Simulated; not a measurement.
## Sr3Bi: competing structures

Method: DFT PBE, scalar-relativistic, plane waves, PAW. All cells share a 420 eV cutoff and Γ-centred k meshes spaced at most about 0.3 Å⁻¹ (about 0.25 or finer for metals, 2π included). No spin polarisation.

The zero of energy is the elements' standard structures at the same level; no fitted shifts are applied.

Temperature and zero-point effects are left out. The comparison covers the computed candidates alone. These runs have no spin–orbit coupling, which can matter for Bi.

Invented guesses and database cells were relaxed alike, and ends that match in structure were merged. ΔE counts from the first row. Coordination counts all near atoms (those within 1.25 times the shortest distance at each site; a plus sign parts nearer from farther groups; a slash parts the counts of unlike sites). The ends were matched against large subsets of the Crystallography Open Database and the Materials Project, so a missing match doesn't prove that a structure is unreported.

```
 #                 reached from               type and space group  atoms  Å³/atom       coordination  ΔE (meV/atom)  gap on mesh (eV)       in databases
 1    Cu3Au (L1_2) type (Pm-3m)      Cu3Au (L1_2), Pm-3m (No. 221)      4     40.6       Sr 12, Bi 12              0              0.00           no match
 2     a Materials Project cell  Ni3Sn (D0_19), P6_3/mmc (No. 194)      8     41.1       Sr 12, Bi 12             16              0.00  Materials Project
 3  TiAl3 (D0_22) type (I4/mmm)    TiAl3 (D0_22), I4/mmm (No. 139)      4     41.2       Sr 12, Bi 12             66              0.00           no match
 4           ZnCu3 type (P-6m2)                    P-6m2 (No. 187)      4     53.6  Sr 3+1/12+2, Bi 6             97              0.00           no match
 5              ScF3 type (R32)                      R32 (No. 155)      4     54.1       Sr 2+2, Bi 6            126              0.00           no match
 6                  random cell                    P-62m (No. 189)      4     55.7         Sr 2, Bi 6            139              0.00           no match
 7             A15 type (Pm-3n)               A15, Pm-3n (No. 223)      8     42.1     Sr 2+12, Bi 12            158              0.00           no match
 8           Na3Ag type (Fm-3m)       BiF3 (D0_3), Fm-3m (No. 225)      4     42.4     Sr 8+6, Bi 8+6            171              0.00           no match
 9       anti-ReO3 type (Pm-3m)              ReO3, Pm-3m (No. 221)      4     69.9         Sr 2, Bi 6            275              0.00           no match
10            Sn3Pb type (Pmmm)                      Pmmm (No. 47)      4     53.1   Sr 2+2/8, Bi 4+2            361              0.00           no match
```

The lowest: Space group Pm-3m (No. 221), cubic, a = 5.456 Å. Sr has 4 Bi at 3.86 Å and 8 Sr at 3.86 Å; Bi is surrounded by 12 Sr at 3.86 Å. Its energy over the elements is −0.43 eV/atom. A negative formation energy is needed for stability but isn't enough: competing phases decide. It is an invented cell; the lowest one relaxed from a database has the Ni3Sn (D0_19) type, space group P6_3/mmc (No. 194) and lies 16 meV/atom higher.

Space group Pm-3m (No. 221). a = 5.456 Å, b = 5.456 Å, c = 5.456 Å, α = 90.00°, β = 90.00°, γ = 90.00°
```
atom  site  symmetry       x       y       z
  Sr    3c    4/mm.m  0.0000  0.5000  0.5000
  Bi    1a      m-3m  0.0000  0.0000  0.0000
```

The second: Space group P6_3/mmc (No. 194), hexagonal, a = 7.782 Å, c = 6.263 Å. Sr has 8 Sr at 3.78–4.00 Å and 4 Bi at 3.82–3.89 Å; Bi has 12 Sr at 3.82–3.89 Å. Counting all near atoms, the first and the second both have Sr 12, Bi 12. Cells relaxed within their symmetry can be saddle points. Some candidate types were left out of the draw beforehand, so a known form may be missing.
